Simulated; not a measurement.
ZnCdTe2, ordered on the wurtzite lattice (P3m1) with 4 atoms a cell, relaxed with r2SCAN, was run under altered settings. All numbers are computed, without spin polarisation but where a row says otherwise.

```yaml
crystal:
  lattice:
    - [4.46148, 0.00000, 0.00000]
    - [-2.23074, 3.86376, 0.00000]
    - [0.00000, 0.00000, 7.39207]
  atoms:
    - { symbol: Zn, position: [0.33333, 0.66667, 0.99888] }
    - { symbol: Cd, position: [0.66667, 0.33333, 0.50556] }
    - { symbol: Te, position: [0.33333, 0.66667, 0.35755] }
    - { symbol: Te, position: [0.66667, 0.33333, 0.88801] }
```

The base run's other keys:
```yaml
kpoints:
  mp_grid: { grid: [6, 6, 2] }
hamiltonian:
  xc: hse06
scf:
  occupations: { method: fixed }
  n_extra_bands: 5
```

It takes 18 iterations with 2539 plane waves at 420 eV and 14 k points, and leaves a mean stress of +0.33 GPa. The gap over this mesh is 1.634 eV. It ran on 4 threads of Arm Neoverse N1 (shared host).

Outcomes, with energy and stress as changes against the base:
```tsv
setting	outcome	ΔF (meV/atom)	Δ mean stress (GPa)	gap on the mesh (eV)	iterations	wall time
PBE hybrid, exx coeff 0.5, omega 0.5 1/Å	converged	–	+0.2	1.751	23	95 s
PBE hybrid, exx coeff 0.4, omega 0.5 1/Å	converged	–	+0.3	1.538	21	96 s
```
A dash marks a value that wasn't obtained or can't be compared. Stress is positive in compression. The base took 87 s. The base's mesh is coarse for a hybrid, so its own values aren't converged.

- PBE hybrid, exx coeff 0.5, omega 0.5 1/Å. That is 50 % exact exchange, screened with ω = 0.5 1/Å, against HSE06's 25 % screened at 0.208 1/Å. The mean stress moves by +0.2 GPa and the gap on the mesh by +0.117 eV (to 1.751). Totals of different functionals aren't comparable.
- PBE hybrid, exx coeff 0.4, omega 0.5 1/Å. That is 40 % exact exchange, screened with ω = 0.5 1/Å, against HSE06's 25 % screened at 0.208 1/Å. The mean stress moves by +0.3 GPa and the gap on the mesh by -0.095 eV (to 1.538). Totals of different functionals aren't comparable.

Spin-orbit coupling is left out, which matters wherever the heavy atoms make up the band edges.

The program warns that its thresholds are loose for a hybrid's stress.

The meshes of the hybrids are coarse, so their gaps aren't converged to the digits shown.
